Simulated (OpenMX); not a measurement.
MoP:

```
Mo P
1.0
     3.51880    0.00000    0.00000
     0.00000    3.51880    0.00000
     0.00000    0.00000    2.54139
Mo P
1 1
Direct
  0.50000 0.50000 0.50000
  0.00000 0.00000 0.50000
```

The cell was built by a generator and needn't be a form met in nature.

Base run:

```yaml
Program: OpenMX 3.8.5
Functional: PBE
Dispersion: D3(BJ)
Potentials_or_basis: OpenMX 2013 PBE set, Mo7.0-s3p2d2, P7.0-s2p2d1f1, grid cutoff 400 Ry
k_mesh: 7 × 7 × 7
Occupations: fermi-dirac, width 0.05 eV
Spin: no spin polarisation
```

Its results: band gap on the k mesh none (metal or under the smearing width); pressure -2.8 GPa.

**Question.** The run is repeated on the same cell with these changes: dispersion from D3(BJ) to none. What comes out?

**Answer.** Band gap on the k mesh none (metal or under the smearing width); pressure 3.0 GPa.

Dispersion adds attraction, which lowers the pressure at fixed volume and, as a term added to the energy, leaves the levels alone.

Caveats: the basis of atomic orbitals isn't converged, which shifts pressures, moduli and gaps; pairwise dispersion overbinds metals, which lowers pressure and volume (some runs).

Wall time of the runs with 2 atoms in the input: PBE+D3(BJ) single point, 3.1 min; PBE single point, 3.4 min. They ran on one thread of Intel Xeon 6975P-C (Granite Rapids). This isn't a like-for-like benchmark. The hosts were shared, so the times are rough.
